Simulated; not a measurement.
The calculation used an electronic-structure code, DFT PBE, scalar-relativistic, plane waves, PAW. Settings: cutoff 420 eV, Γ-centred meshes spaced at most about 0.3 Å⁻¹, and about 0.25 Å⁻¹ or finer for metals (2π included), Gaussian smearing. No spin polarisation.

All energies are static (0 K, no zero-point motion).

Question: Order these relaxed structures of CaSn3N2 by energy, lowest first, with the energy over the lowest of them.
A.

Space group Pmmn:1 (No. 59). a = 3.346 Å, b = 11.473 Å, c = 6.321 Å, α = 90.00°, β = 90.00°, γ = 90.00°
```json
{"atom": "Ca", "site": "2a", "symmetry": "mm2", "x": "0.0000", "y": "0.0000", "z": "0.0598"}
{"atom": "Sn", "site": "4e", "symmetry": "m..", "x": "0.0000", "y": "0.2376", "z": "0.7614"}
{"atom": "Sn", "site": "2b", "symmetry": "mm2", "x": "0.5000", "y": "0.0000", "z": "0.5951"}
{"atom": "N", "site": "4e", "symmetry": "m..", "x": "0.5000", "y": "0.1363", "z": "0.9218"}
```

B.

Space group P6/mmm (No. 191). a = 6.331 Å, b = 6.331 Å, c = 3.411 Å, α = 90.00°, β = 90.00°, γ = 120.00°
```json
{"atom": "Ca", "site": "1b", "symmetry": "6/mmm", "x": "0.0000", "y": "0.0000", "z": "0.5000"}
{"atom": "Sn", "site": "3f", "symmetry": "mmm", "x": "0.0000", "y": "0.5000", "z": "0.0000"}
{"atom": "N", "site": "2d", "symmetry": "-6m2", "x": "0.3333", "y": "0.6667", "z": "0.5000"}
```

Answer: A (0 meV/atom), B (536 meV/atom). Counting N atoms around Ca and Sn (those within 1.25 times the shortest such distance or 1.15 times the sum of covalent radii; the shortest distance is added where it is long for a bond; a slash parts the counts of unlike sites): A has Ca 4, Sn 2 from 2.6 Å/3; B has Ca 6 from 3.7 Å, Sn 4 from 2.5 Å. Both come from invented guesses.

Cells relaxed within their symmetry can be saddle points. Some structure types and database cells were kept out of the candidates from the start, so a known form may be missing.
